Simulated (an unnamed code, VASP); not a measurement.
**Cross-check of Ga27SbN26 (Sb_N) between VASP and the unnamed code**

One calculation is typed for both programs; each brings its own data sets. How far apart do they land? The structure shown is the start of the unnamed-code relaxation below; VASP solves that cell, so the two are compared at the walk's first step.

Calculated with the unnamed code; plane waves, with VASP 6.6.1 beside it; r2SCAN.

**1. The structure**

The cell holds 54 atoms: 27 Ga, 26 N and 1 Sb. Its edges and angles: a = 9.542 Å, b = 9.542 Å, c = 9.542 Å, α = 60.0°, β = 60.0°, γ = 60.0°. It derives from GaN (GaN (F-43m)). Nearest the centre at fractional (0.417, 0.417, 0.417): Sb54 at 0.05 Å, Ga15 at 1.91 Å, Ga14 at 1.96 Å, Ga23 at 1.97 Å, Ga17 at 1.97 Å, N39 at 3.14 Å, N38 at 3.15 Å, N49 at 3.15 Å.

Coordinates:

```
Ga N Sb
1.0
     0.00000    6.74729    6.74729
     6.74729    0.00000    6.74729
     6.74729    6.74729    0.00000
Ga N Sb
27 26 1
Direct
  0.00163 0.99361 0.00226
  0.99381 0.00360 0.33502
  0.00313 0.99718 0.67082
  0.99982 0.33591 0.99404
  0.99557 0.33169 0.33371
  0.99806 0.33582 0.67113
  0.99371 0.66853 0.00118
  0.00485 0.66834 0.32816
  0.00337 0.66281 0.67069
  0.32763 0.00271 0.99920
  0.33554 0.00172 0.32693
  0.33108 0.99673 0.66598
  0.32741 0.33505 0.00010
  0.33175 0.32858 0.33871
  0.33551 0.33808 0.66184
  0.33707 0.66117 0.00302
  0.32750 0.67002 0.33276
  0.33313 0.66507 0.67260
  0.66909 0.99501 0.99805
  0.66371 0.99664 0.33375
  0.66250 0.99910 0.67266
  0.66876 0.33803 0.99826
  0.66915 0.33736 0.33245
  0.66976 0.32732 0.66657
  0.67168 0.66839 0.99521
  0.66877 0.66130 0.33210
  0.66354 0.67260 0.66353
  0.08781 0.07751 0.08403
  0.08828 0.08182 0.41161
  0.08875 0.08476 0.74677
  0.07973 0.41758 0.08035
  0.08672 0.41053 0.41905
  0.08729 0.41058 0.75096
  0.07861 0.75539 0.08170
  0.07942 0.75603 0.41632
  0.08513 0.74684 0.75520
  0.41881 0.08776 0.08220
  0.41865 0.08824 0.41197
  0.41269 0.08837 0.74690
  0.41793 0.41869 0.07701
  0.41237 0.42167 0.74728
  0.41070 0.75387 0.08334
  0.41875 0.74849 0.41148
  0.42209 0.74761 0.74573
  0.75621 0.08121 0.07998
  0.75325 0.07705 0.41857
  0.74744 0.08328 0.74657
  0.74631 0.42265 0.08100
  0.74410 0.41753 0.42102
  0.74575 0.42210 0.75123
  0.74513 0.75556 0.08282
  0.74758 0.75464 0.41202
  0.74508 0.74785 0.75281
  0.42077 0.41773 0.41065
```

**2. The unnamed code: relaxation, r2SCAN**

The unnamed code runs on its PAW soft_1 files.

The two programs are compared at the cell with which this relaxation starts, whose forces are those of its first step.

input.yaml

```yaml
crystal:
  lattice:
    - [0.0, 6.74729083, 6.74729083]
    - [6.74729083, 0.0, 6.74729083]
    - [6.74729083, 6.74729083, 0.0]
  atoms:
    - { symbol: Ga, position: [0.0, 0.0, 0.0] }
    - { symbol: "N", position: [0.08333333, 0.08333333, 0.08333333] }
    - { symbol: Ga, position: [0.0, 0.0, 0.33333333] }
    - { symbol: "N", position: [0.08333333, 0.08333333, 0.41666667] }
    - { symbol: Ga, position: [0.0, 0.0, 0.66666667] }
    - { symbol: "N", position: [0.08333333, 0.08333333, 0.75] }
    - { symbol: Ga, position: [0.0, 0.33333333, 0.0] }
    - { symbol: "N", position: [0.08333333, 0.41666667, 0.08333333] }
    - { symbol: Ga, position: [0.0, 0.33333333, 0.33333333] }
    - { symbol: "N", position: [0.08333333, 0.41666667, 0.41666667] }
    - { symbol: Ga, position: [0.0, 0.33333333, 0.66666667] }
    - { symbol: "N", position: [0.08333333, 0.41666667, 0.75] }
    - { symbol: Ga, position: [0.0, 0.66666667, 0.0] }
    - { symbol: "N", position: [0.08333333, 0.75, 0.08333333] }
    - { symbol: Ga, position: [0.0, 0.66666667, 0.33333333] }
    - { symbol: "N", position: [0.08333333, 0.75, 0.41666667] }
    - { symbol: Ga, position: [0.0, 0.66666667, 0.66666667] }
    - { symbol: "N", position: [0.08333333, 0.75, 0.75] }
    - { symbol: Ga, position: [0.33333333, 0.0, 0.0] }
    - { symbol: "N", position: [0.41666667, 0.08333333, 0.08333333] }
    - { symbol: Ga, position: [0.33333333, 0.0, 0.33333333] }
    - { symbol: "N", position: [0.41666667, 0.08333333, 0.41666667] }
    - { symbol: Ga, position: [0.33333333, 0.0, 0.66666667] }
    - { symbol: "N", position: [0.41666667, 0.08333333, 0.75] }
    - { symbol: Ga, position: [0.33333333, 0.33333333, 0.0] }
    - { symbol: "N", position: [0.41666667, 0.41666667, 0.08333333] }
    - { symbol: Ga, position: [0.33333333, 0.33333333, 0.33333333] }
    - { symbol: Sb, position: [0.41666667, 0.41666667, 0.41666667] }
    - { symbol: Ga, position: [0.33333333, 0.33333333, 0.66666667] }
    - { symbol: "N", position: [0.41666667, 0.41666667, 0.75] }
    - { symbol: Ga, position: [0.33333333, 0.66666667, 0.0] }
    - { symbol: "N", position: [0.41666667, 0.75, 0.08333333] }
    - { symbol: Ga, position: [0.33333333, 0.66666667, 0.33333333] }
    - { symbol: "N", position: [0.41666667, 0.75, 0.41666667] }
    - { symbol: Ga, position: [0.33333333, 0.66666667, 0.66666667] }
    - { symbol: "N", position: [0.41666667, 0.75, 0.75] }
    - { symbol: Ga, position: [0.66666667, 0.0, 0.0] }
    - { symbol: "N", position: [0.75, 0.08333333, 0.08333333] }
    - { symbol: Ga, position: [0.66666667, 0.0, 0.33333333] }
    - { symbol: "N", position: [0.75, 0.08333333, 0.41666667] }
    - { symbol: Ga, position: [0.66666667, 0.0, 0.66666667] }
    - { symbol: "N", position: [0.75, 0.08333333, 0.75] }
    - { symbol: Ga, position: [0.66666667, 0.33333333, 0.0] }
    - { symbol: "N", position: [0.75, 0.41666667, 0.08333333] }
    - { symbol: Ga, position: [0.66666667, 0.33333333, 0.33333333] }
    - { symbol: "N", position: [0.75, 0.41666667, 0.41666667] }
    - { symbol: Ga, position: [0.66666667, 0.33333333, 0.66666667] }
    - { symbol: "N", position: [0.75, 0.41666667, 0.75] }
    - { symbol: Ga, position: [0.66666667, 0.66666667, 0.0] }
    - { symbol: "N", position: [0.75, 0.75, 0.08333333] }
    - { symbol: Ga, position: [0.66666667, 0.66666667, 0.33333333] }
    - { symbol: "N", position: [0.75, 0.75, 0.41666667] }
    - { symbol: Ga, position: [0.66666667, 0.66666667, 0.66666667] }
    - { symbol: "N", position: [0.75, 0.75, 0.75] }
  host:
    repeats: [3, 3, 3]
    atoms:
      - { symbol: Ga, position: [0.0, 0.0, 0.0] }
      - { symbol: "N", position: [0.25, 0.25, 0.25] }
basis:
  ecutwfc: 500
  xc_grid: 2
hamiltonian:
  xc: r2scan
  pseudopotentials: { kind: paw, paw: { folder: soft_1 } }
kpoints:
  mp_grid: { grid: [2, 2, 2], shift: [0.5, 0.5, 0.5] }
scf:
  occupations: { method: fixed }
  max_iter: 60
output:
  forces: true
  charged_corrections:
    epsilon: 6.0
    static_epsilon: 10.56
    defect_position: [0.416667, 0.416667, 0.416667]
relax:
  f_tol: 0.02
  max_steps: 80
  random_displacement: { amplitude: 0.05, seed: 7314 }
checkpoint:
  write: "../q0.relax.run"
  compress: false
  write_wavefunctions: true
  write_every: 100000
```

The run is started by

```bash
$ dft run input.yaml --threads 4 --pin off --max-ram 15073MiB --backend cpu --events-out ev --progress --plain --runs-dir out
```

Numbers of over 12 decimals in the logs are rounded to 6 here.

Output:

```text
Engine: dft, aarch64-unknown-linux-gnu
Pseudopotentials: kind: paw
Pseudopotential: Ga, paw, valence charge 13, recommended cutoff 500 eV (meta_gga), soft_1/Ga.paw
Pseudopotential: N, paw, valence charge 5, recommended cutoff 500 eV (meta_gga), soft_1/N.paw
Pseudopotential: Sb, paw, valence charge 15, recommended cutoff 500 eV (meta_gga), soft_1/Sb.paw
Functional definition: r2SCAN
  parameter k0 = 0.174
  parameter k1 = 0.065
  parameter a1 = 4.9479
  exchange = r2scan_x(k0 = k0, k1 = k1, a1 = a1)
  correlation = r2scan_c
Crystal: 54 atoms, lattice volume = 614.353 Å³
Basis set: ecut = 500 eV, 15593 PW (Γ), exchange–correlation on 144×144×144 points (8 copies of the dense FFT grid, shifted against one another)
Bands: 302, of which v1, the nominal top of the filled ones, is band 248 counted from 1 (247 counted from 0)
Symmetry: 1 space group operations
k-points: 4 of 8 (time reversal used)
Non-local potential: Ga, projectors of the file, l = 0: 2, l = 1: 2, l = 2: 3, l = 3: 1
Non-local potential: N, projectors of the file, l = 0: 2, l = 1: 2, l = 2: 1
Non-local potential: Sb, projectors of the file, l = 0: 2, l = 1: 2, l = 2: 2, l = 3: 1
PAW form: soft (Blöchl's): semilocal exchange-correlation on the pseudo side does not see the compensation charge
PAW frozen core: Ga, regenerated for the run's functional (the file was generated under x = pbe(κ = 0.804, μ = 0.219515), c = pbe(β = 0.066725))
PAW frozen core: N, regenerated for the run's functional (the file was generated under x = pbe(κ = 0.804, μ = 0.219515), c = pbe(β = 0.066725))
PAW frozen core: Sb, regenerated for the run's functional (the file was generated under x = pbe(κ = 0.804, μ = 0.219515), c = pbe(β = 0.066725))
PAW one-centre angular grid: Ga, 590 points (default); XC on 160 Gauss nodes
PAW one-centre angular grid: N, 302 points (default); XC on 160 Gauss nodes
PAW one-centre angular grid: Sb, 590 points (default); XC on 160 Gauss nodes
Initial density: superposition of atomic densities (chi_scale 0.1, normalization cell, long waves kept (reshape's long-wave potential 0.29 eV rms))
Initial wavefunctions: pseudopotential atomic-orbital guess
Functional: x = r2scan, c = r2scan; τ floored in thin density (d = 2e-4 eV/Å³)
SCF iter   1: F=—  HF=-118869.928732 eV  |F-HF|=—  |Δ(HF+E_count)|=         —  Δρ=1.12e-1  dr2=6.57e1  dr2_τ=7.41e0  ethr=3.10e-3  ⟨swp⟩=5.0  Hψ=4173  notcnv=0  defer=206
preconditioner: auto → Resta (q_TF=auto, 2.633 Å⁻¹)  ε∞=4.3  [insulator: Δε(μ)=3.390 eV  Ē_g=18.292 eV  n_scr=168 (ndim 8)  ℏωp=33.4 eV  f_vac=0.000  ε∞_Penn≈4.3]
SCF iter   2: F=—  HF=-118857.124219 eV  |F-HF|=—  |Δ(HF+E_count)|=    1.28e1  Δρ=5.08e-2  dr2=1.06e1  dr2_τ=9.06e-1  ethr=3.10e-3  ⟨swp⟩=3.0  Hψ=2320  notcnv=0  defer=207
SCF iter   3: F=—  HF=-118857.784228 eV  |F-HF|=—  |Δ(HF+E_count)|=   6.60e-1  Δρ=1.71e-2  dr2=1.61e0  dr2_τ=1.17e-1  ethr=2.13e-3  ⟨swp⟩=3.0  Hψ=1360  notcnv=0  defer=207
SCF iter   4: F=—  HF=-118857.669438 eV  |F-HF|=—  |Δ(HF+E_count)|=   1.15e-1  Δρ=3.68e-3  dr2=5.90e-2  dr2_τ=2.94e-3  ethr=3.24e-4  ⟨swp⟩=2.2  Hψ=2244  notcnv=0  defer=206
SCF iter   5: F=—  HF=-118857.713339 eV  |F-HF|=—  |Δ(HF+E_count)|=   4.39e-2  Δρ=2.32e-3  dr2=2.00e-2  dr2_τ=7.50e-4  ethr=1.19e-5  ⟨swp⟩=3.0  Hψ=2018  notcnv=0  defer=208
SCF iter   6: F=—  HF=-118857.695892 eV  |F-HF|=—  |Δ(HF+E_count)|=   1.74e-2  Δρ=4.18e-4  dr2=1.09e-3  dr2_τ=4.26e-5  ethr=4.03e-6  ⟨swp⟩=2.0  Hψ=2012  notcnv=0  defer=208
SCF iter   7: F=—  HF=-118857.696029 eV  |F-HF|=—  |Δ(HF+E_count)|=   1.36e-4  Δρ=1.58e-4  dr2=1.15e-4  dr2_τ=1.49e-5  ethr=2.20e-7  ⟨swp⟩=2.0  Hψ=2204  notcnv=0  defer=207
SCF iter   8: F=—  HF=-118857.696065 eV  |F-HF|=—  |Δ(HF+E_count)|=   3.66e-5  Δρ=5.77e-5  dr2=1.72e-5  dr2_τ=2.37e-6  ethr=2.32e-8  ⟨swp⟩=2.0  Hψ=2004  notcnv=0  defer=208
SCF iter   9: F=-118857.696065 eV  HF=-118857.696066 eV  |F-HF|=1.29e-6  |Δ(HF+E_count)|=   1.27e-6  Δρ=2.40e-5  dr2=2.73e-6  dr2_τ=1.13e-7  ethr=2.02e-9  ⟨swp⟩=5.0  Hψ=4230  notcnv=0
SCF 1 converged in 9 iterations: F = -118857.696065 eV  dr2 = 2.73e-6
  greatest PAW one-centre occupation: 0.996 electrons in one spin orbital (limit 2), on the Ga atom at site 44 (counted from 0), in its partial waves of l = 2
relax step   1: F+E_penalty+E_count = -118857.69606516 eV  Δ(F+E_penalty+E_count) = +0.000e0 eV  max|allowed force component| = 1.030e1 eV/Å  Δτ_max = 0.0000 Å  (9 SCF iters, dr2 threshold 1.00e-5 eV, accepted)
Initial density: handed on by an earlier stage of this run
Initial wavefunctions: those handed on with the density
iter 1 solved again at ethr=1.74e-4 eV; its pass at ethr=3.10e-3 eV (dr2=8.61e-1 eV) is discarded
SCF iter   1: F=—  HF=-118865.528135 eV  |F-HF|=—  |Δ(HF+E_count)|=         —  Δρ=1.91e-2  dr2=8.78e-1  dr2_τ=9.29e-1  ethr=1.74e-4  ⟨swp⟩=1.0  Hψ=4298  notcnv=0  defer=205
[...]
k-point 3: bands = [... 244 lower, 9.5417, 10.1714, 10.7190, 10.8627, 13.5863, 13.8936, 14.2529, 14.6378, ... 50 higher]
--- Relaxed structure (5 steps of the walk, 5 accepted, 0 SCFs on fresh bases) ---
  F+E_penalty+E_count = -118869.11970847 eV   max|allowed force component| = 1.088e-2 eV/Å
  atoms:
    - { symbol: Ga, position: [-0.000361937, 0.000199485, -0.000740507] }
    - { symbol: N, position: [0.083115, 0.083780, 0.082735] }
    - { symbol: Ga, position: [-0.000224108, 0.000577796, 0.332438] }
    - { symbol: N, position: [0.083175, 0.083765, 0.415533] }
    - { symbol: Ga, position: [-0.000317349, 0.000251286, 0.666057] }
    - { symbol: N, position: [0.083101, 0.083713, 0.749185] }
    - { symbol: Ga, position: [-0.00014144, 0.333472, -0.000603319] }
    - { symbol: N, position: [0.083120, 0.416582, 0.082749] }
    - { symbol: Ga, position: [-0.000114132, 0.333427, 0.332446] }
    - { symbol: N, position: [0.073585, 0.417823, 0.416803] }
    - { symbol: Ga, position: [-0.0008603, 0.333507, 0.666293] }
    - { symbol: N, position: [0.073555, 0.417838, 0.757007] }
    - { symbol: Ga, position: [-0.000375736, 0.667073, -0.000758486] }
    - { symbol: N, position: [0.083089, 0.750241, 0.082662] }
    - { symbol: Ga, position: [-0.000845941, 0.667304, 0.332457] }
    - { symbol: N, position: [0.073443, 0.758127, 0.416807] }
    - { symbol: Ga, position: [-0.000867732, 0.667336, 0.666280] }
    - { symbol: N, position: [0.083080, 0.750231, 0.749215] }
    - { symbol: Ga, position: [0.332750, 0.000630326, -0.000627247] }
    - { symbol: N, position: [0.415956, 0.083826, 0.082698] }
    - { symbol: Ga, position: [0.332882, 0.000486681, 0.332348] }
    - { symbol: N, position: [0.417241, 0.074168, 0.416795] }
    - { symbol: Ga, position: [0.332854, -0.00023711, 0.666293] }
    - { symbol: N, position: [0.417232, 0.074228, 0.756946] }
    - { symbol: Ga, position: [0.332763, 0.333516, -0.000553986] }
    - { symbol: N, position: [0.417218, 0.417868, 0.073118] }
    - { symbol: Ga, position: [0.317113, 0.317618, 0.316701] }
    - { symbol: Sb, position: [0.416359, 0.417160, 0.415768] }
    - { symbol: Ga, position: [0.317147, 0.317781, 0.713616] }
    - { symbol: N, position: [0.417232, 0.417871, 0.756976] }
    - { symbol: Ga, position: [0.332919, 0.667290, -0.00128752] }
    - { symbol: N, position: [0.417193, 0.758198, 0.072989] }
    - { symbol: Ga, position: [0.316951, 0.715001, 0.316533] }
    - { symbol: N, position: [0.417212, 0.758049, 0.416791] }
    - { symbol: Ga, position: [0.332874, 0.667327, 0.666272] }
    - { symbol: N, position: [0.416495, 0.750288, 0.749172] }
    - { symbol: Ga, position: [0.666478, 0.000261778, -0.000771299] }
    - { symbol: N, position: [0.749624, 0.083736, 0.082644] }
    - { symbol: Ga, position: [0.666711, -0.000272016, 0.332446] }
    - { symbol: N, position: [0.757389, 0.074190, 0.416797] }
    - { symbol: Ga, position: [0.666681, -0.000223436, 0.666284] }
    - { symbol: N, position: [0.749628, 0.083720, 0.749168] }
    - { symbol: Ga, position: [0.666723, 0.333519, -0.00130738] }
    - { symbol: N, position: [0.757453, 0.417889, 0.073052] }
    - { symbol: Ga, position: [0.714201, 0.317726, 0.316635] }
    - { symbol: N, position: [0.757434, 0.417848, 0.416812] }
    - { symbol: Ga, position: [0.666731, 0.333455, 0.666319] }
    - { symbol: N, position: [0.749670, 0.417097, 0.749212] }
    - { symbol: Ga, position: [0.666692, 0.667359, -0.0013361] }
    - { symbol: N, position: [0.749601, 0.750268, 0.082656] }
    - { symbol: Ga, position: [0.666684, 0.667278, 0.332459] }
    - { symbol: N, position: [0.749646, 0.750268, 0.416021] }
    - { symbol: Ga, position: [0.666354, 0.667007, 0.665889] }
    - { symbol: N, position: [0.749651, 0.750281, 0.749219] }
```

Wall time 5.7 min (4 threads of Arm Neoverse V1, shared host); peak memory 5.4 GiB.

In the SCF lines HF is the Harris–Foulkes energy and dr2 the Hartree energy of the density residual, in eV; the loop may stop once dr2 is under the threshold and the program's other checks hold. Hψ counts applications of the Hamiltonian.

(Continued in part 2 of 2.)

[Lines on the potential files, build, host, timing and source positions are cut from VASP's logs without a mark.]

[Logs are printed without paths, hosts, clocks, repeated set-up lines and the standing remarks that a program may print on its own settings, such as how far it seeks lower states.]

[Hosts, paths, dates, database ids (printed as entryN), source tags and the programs' standing remarks are cut or masked in the printed files.]

[VASP runs that did not converge can be left out without a line of their own.]
